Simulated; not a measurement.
# LaTe: the cost of one run

Computed with an electronic-structure code (DFT PBE, scalar-relativistic, plane waves, PAW, unless a step's input says otherwise).

16 further runs of the same task are left out: 16 set aside as unsound or not needed.

**1. The system as given**

It takes space group Fm-3m (No. 225, cubic). The conventional cell has a = 6.488 Å, b = 6.488 Å, c = 6.488 Å, α = 90.00°, β = 90.00°, γ = 90.00°. La (site symmetry m-3m) has 6 Te at 3.24 Å as nearest neighbours. Around Te (site symmetry m-3m) lie 6 La at 3.24 Å.

Coordinates:

```cif
data_structure
_symmetry_space_group_name_H-M 'P 1'
_symmetry_Int_Tables_number 1
_cell_length_a 4.5876
_cell_length_b 4.5876
_cell_length_c 4.5876
_cell_angle_alpha 60.000
_cell_angle_beta 60.000
_cell_angle_gamma 60.000
_cell_volume 68.27
loop_
_atom_site_label
_atom_site_type_symbol
_atom_site_fract_x
_atom_site_fract_y
_atom_site_fract_z
_atom_site_occupancy
La1 La 0.50000 0.50000 0.50000 1
Te1 Te 0.00000 0.00000 0.00000 1
```

It is the result of an earlier relaxation at this level (volume 34.14 Å³/atom; gap on the mesh: none (metal)).

**2. Plan of the line**

The energy is mapped over volume and the cell's shape.

The axes are (1) volume per atom: 7 values from 31.40 to 36.87 Å³; (2) c/a of the conventional cell: 7 values from 0.886 to 1.128.

Nothing else is relaxed (symmetry fixes all fractional coordinates). Energies count from the relaxed crystal. Points are written as (first, second).

**3. Point (31.40 Å³, 1.084)**

Contents of input.yaml:

```yaml
crystal:
  lattice:
    - [0.0, 3.0715573726, 3.3286467247]
    - [3.0715573726, 0.0, 3.3286467247]
    - [3.0715573726, 3.0715573726, 0.0]
  atoms:
    - { symbol: La, position: [0.5, 0.5, 0.5] }
    - { symbol: Te, position: [0.0, 0.0, 0.0] }
basis:
  ecutwfc: 420
kpoints:
  mp_grid: { grid: [14, 14, 14] }
hamiltonian:
  xc: pbe
scf:
  occupations: { method: gaussian, width: 0.15 }
output:
  forces: true
  stress: true
  eigenvalues: true
```

Started as:

```sh
$ dft run input.yaml --threads 2 --pin off --max-ram 5120MiB --backend cpu --events-out ev --progress --plain --runs-dir out
```

**Question.** How long does this run take on 2 threads of Intel Xeon Platinum 8488C (Sapphire Rapids), shared host, and how much memory does it need?

About 6.9 s, with a peak of 0.56 GiB.
